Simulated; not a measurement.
input.yaml

```yaml
crystal:
  lattice:
    - [14.0, 0.0, 0.0]
    - [0.0, 14.4, 0.0]
    - [0.0, 0.0, 14.8]
  atoms:
    - { symbol: Mo, position: [0.5, 0.5, 0.5], spin: 4.0 }
  symmetry: { detect: false, time_reversal: true }
hamiltonian:
  xc: lda
  pseudopotentials:
    kind: paw
    paw:
      Mo: "pseudopotentials/Mo.paw"
basis:
  ecutwfc: 420
  fft_grid_basis: typed
kpoints:
  mp_grid: { grid: [1, 1, 1], shift: [0, 0, 0] }
magnetization:
  spin_polarized: true
scf:
  occupations: { method: fermi_dirac, width: 0.01 }
output:
  write_density: true
  write_potential: true
  elf: true
  volumetric_format: npy
```

Output

```
Warning: the record states the generating functional pbe (its physics header spells it `PBE`), which answers neither for hamiltonian.xc's functional nor for the lda family's — results may be inconsistent (PPs are generated against a specific XC)
Engine: dft, aarch64-unknown-linux-gnu
Pseudopotentials: kind: paw
Pseudopotential: Mo, paw, valence charge 14, recommended cutoff 420 eV (normal) 
Functional definition: SPW92
  exchange = slater_x
  correlation = pw_c
Crystal: 1 atoms, lattice volume = 2983.680 Å³
Basis set: ecut = 420 eV, 58327 PW (Γ)
Bands: 13, of which v1, the nominal top of the filled ones, is band 7 counted from 1 (6 counted from 0)
Symmetry: 1 space group operations
k-points: 1
Non-local potential: Mo, projectors of the file, l = 0: 3, l = 1: 2, l = 2: 2, l = 3: 1
PAW form: soft (Blöchl's): semilocal exchange-correlation on the pseudo side does not see the compensation charge
PAW frozen core: Mo, regenerated for the run's functional, and the local potential with it (the file was generated under x = pbe(κ = 0.804, μ = 0.2195149727645171), c = pbe(β = 0.06672455060314922))
PAW one-centre angular grid: Mo, 590 points (default); XC on 64 Gauss nodes
Initial density: superposition of atomic densities (neutral atoms: chi_scale 0, normalization atom)
Starting moments: Σ|m| = 4 μB on 1 of 1 site
Initial wavefunctions: pseudopotential atomic-orbital guess
Functional: x = slater, c = lda
iter 1 solved again at ethr=3.67e-4 eV; its pass at ethr=3.10e-3 eV (dr2=5.13e-2 eV) is discarded
SCF iter   1: F=—  HF=-4834.560351 eV  |F-HF|=—  |Δ(HF+E_count)|=         —  Δρ=4.10e-3 (↑4.10e-3 ↓3.40e-3)  dr2=5.58e-2  dr2_m=3.82e-1  M=6.000 μB ∫|m|=6.006 μB  β_m=0.30  ethr=3.67e-4  ⟨swp⟩=1.0  Hψ=195  notcnv=0
Mixer restart at iter 1: flushing history
spin=Collinear: Resta preconditioning applied to the charge; magnetization (m = ρ↑ − ρ↓) channel mixes plain (no charge-response kernel on spin).
SCF iter   2: F=—  HF=-4834.647714 eV  |F-HF|=—  |Δ(HF+E_count)|=   8.74e-2  Δρ=2.61e-3 (↑2.61e-3 ↓2.38e-3)  dr2=1.00e-2  dr2_m=1.70e-1  M=6.000 μB ∫|m|=6.006 μB  β_m=0.56  ethr=3.67e-4  ⟨swp⟩=2.5  Hψ=49  notcnv=0
SCF iter   3: F=—  HF=-4834.758321 eV  |F-HF|=—  |Δ(HF+E_count)|=   1.11e-1  Δρ=4.90e-4 (↑4.90e-4 ↓3.22e-4)  dr2=4.00e-3  dr2_m=4.07e-3  M=6.000 μB ∫|m|=6.006 μB  β_m=0.53  ethr=7.14e-5  ⟨swp⟩=3.5  Hψ=63  notcnv=0
SCF iter   4: F=—  HF=-4834.761798 eV  |F-HF|=—  |Δ(HF+E_count)|=   3.48e-3  Δρ=5.60e-5 (↑4.79e-5 ↓5.60e-5)  dr2=4.16e-5  dr2_m=6.03e-5  M=6.000 μB ∫|m|=6.006 μB  β_m=0.77  ethr=2.86e-5  ⟨swp⟩=3.0  Hψ=59  notcnv=0
SCF iter   5: F=—  HF=-4834.761895 eV  |F-HF|=—  |Δ(HF+E_count)|=   9.69e-5  Δρ=9.37e-6 (↑9.37e-6 ↓3.67e-6)  dr2=2.04e-6  dr2_m=1.03e-6  M=6.000 μB ∫|m|=6.006 μB  β_m=0.88  ethr=2.97e-7  ⟨swp⟩=2.5  Hψ=57  notcnv=0
SCF iter   6: F=—  HF=-4834.761903 eV  |F-HF|=—  |Δ(HF+E_count)|=   7.94e-6  Δρ=4.41e-7 (↑4.41e-7 ↓4.00e-7)  dr2=8.32e-9  dr2_m=3.37e-9  M=6.000 μB ∫|m|=6.006 μB  β_m=0.88  ethr=1.46e-8  ⟨swp⟩=3.0  Hψ=58  notcnv=0
...
SCF iter  13: F=-4834.761891 eV  HF=-4834.761891 eV  |F-HF|=2.73e-12  |Δ(HF+E_count)|=    0.00e0  Δρ=4.79e-10 (↑4.79e-10 ↓8.33e-11)  dr2=1.76e-14  dr2_m=1.57e-15  M=6.000 μB ∫|m|=6.006 μB  β_m=0.66  ethr=1.00e-12  ⟨swp⟩=1.0  Hψ=60  notcnv=0
SCF iter  14: F=-4834.761891 eV  HF=-4834.761891 eV  |F-HF|=9.09e-13  |Δ(HF+E_count)|=  9.09e-13  Δρ=1.27e-10 (↑1.27e-10 ↓1.82e-11)  dr2=6.33e-16  dr2_m=1.16e-16  M=6.000 μB ∫|m|=6.006 μB  ethr=1.00e-12  ⟨swp⟩=1.0  Hψ=60  notcnv=0
SCF 1 converged in 14 iterations: F = -4834.761891 eV  dr2 = 6.33e-16
iteration 14: the least curvature of the free energy that was read at this close is 0.879 (0.961 in the run's own bands): not negative
WARN: The output density's exchange-correlation potential varies sharply where the density is thin. Do not read a vacuum level from v_tot or v_xc, or from such a field of the output density. On a cell that repeats whose density bears no net charge and no dipole along the vacuum's axis use v_es (v_loc + v_h of the components); under efield.dipole_correction with no amplitude use v_es + v_field, which holds any external_charges[].barrier, or the levels of the report's work_function block, which leave it out; under a non-zero efield.amplitude the vacuum is tilted and has no level; on a cell that repeats and bears such a dipole with no correction it is tilted too, and efield.dipole_correction with no amplitude gives each side of its ramp a level where efield: is served; in a cell that repeats whose density bears a net charge (total_charge, or a fill off its count) it is curved and has none; of a slab under crystal.periodic whose density bears no net charge use v_es, which has a level on each side, short of where the two are joined; of another it falls or rises all the way out and has none; of a slab beside external_charges read slab_vacuum_level instead, which it has where they leave it neutral. The grid or the basis barely resolves most such structure, and the values can differ between equally converged runs; as a rule a tighter scf.convergence.dr2_threshold does not remove it. Where the density itself ripples (under the LDA too) a higher basis.ecutwfc lessens it. The files hold the spikes' plane waves up to the density's cutoff. Files: v_tot_of_output_density and the like, and their columns of v_z.tsv (output.write_potential); v_xc_of_output_density and the like, and their columns of v_comp_z.tsv (output.write_potential_components). Measured: with its Gaussian average of σ = 0.25 Å subtracted twice, the exchange-correlation potential is over 0.1 eV at 20 of the grid points where the equally averaged density (valence and model cores) is under 1e-3 e/Å³, and 0.123 eV at the most among them, at an averaged density of 1.9e-6 e/Å³. The input density's (outcome.potential() and, of a run that writes arrays, v_tot and v_xc) is over 0.1 eV, so measured, at 20 points of its own thin density, 0.123 eV at the most. See output.write_potential in the manual, Limitations
SCF converged after 14 iterations
Magnetization: 6.0000 μB (10.0000 up, 4.0000 down)
Absolute magnetization: 6.0061 μB (∫|ρ↑−ρ↓|, with the PAW one-centre terms)
Spin contamination: 0.0003 ħ² per cell (⟨S²⟩ above its minimum at these occupations)
Per-site moments (μB) at R_I (Å): [(5.999914050083459, 5.775)]
Free energy (F): -4834.761891 eV
Harris-Foulkes:  -4834.761891 eV  (|F-HF|=9.09e-13)
Internal energy: -4834.761891 eV  (E = F + TS)
E sigma→0 (E₀):  -4834.761891 eV
Fermi energy:    -3.546046 eV
--- Per-component energies (eV) ---
  E_band       = -380.290625
  E_kinetic    = 440.955646
  E_local      = -3166.562451  (includes V_loc(G=0)·N_el)
  E_nonlocal   = 156.632406
  E_hartree    = 1280.844415
  E_xc         = -176.357547
  E_vxc        = -221.132498  (∫ρ·V_xc dr)
  E_paw        = -3092.845511  (= ΣΔE_a)
  E_vpaw       = -151.872588  (= ΣTr[D̂ρ^β])
  E_aug_tail   = 0.000032  (compensation charges beyond the density's cutoff)
  E_ewald      = -277.901696
  E_core_change = 0.472816  (= ΣΔE_core)
  E_smearing   = -0.000000  (= −TS)
  E_closure    = -0.000000  (closes the sum)
  Σ components = -4834.761891   (vs F -4834.761891, Δ=0.00e0)
--- Band table (eV) ---
  k-point 0 ↑: bands = ["-64.7492", "-39.0280", "-39.0280", "-39.0280", "-4.6868", "-4.5265", "-4.5265", "-4.5265", "-4.5265", "-4.5265", "-1.2670", "-1.2662", "-1.2651"]
  k-point 0 ↓: bands = ["-62.2526", "-36.2952", "-36.2952", "-36.2952", "-2.5817", "-1.5740", "-1.5740", "-1.5738", "-1.5738", "-1.5738", "-0.1475", "-0.1409", "-0.1333"]
```

Launched by

```sh
dft run input.yaml --threads 4 --pin off --max-ram 8192MiB --backend cpu --events-out ev --progress --plain --runs-dir out
```

On 4 threads of Arm Neoverse V2 (shared host) this took about 10 s of wall time and 35 s of CPU time, with 1.4 GiB at the peak.
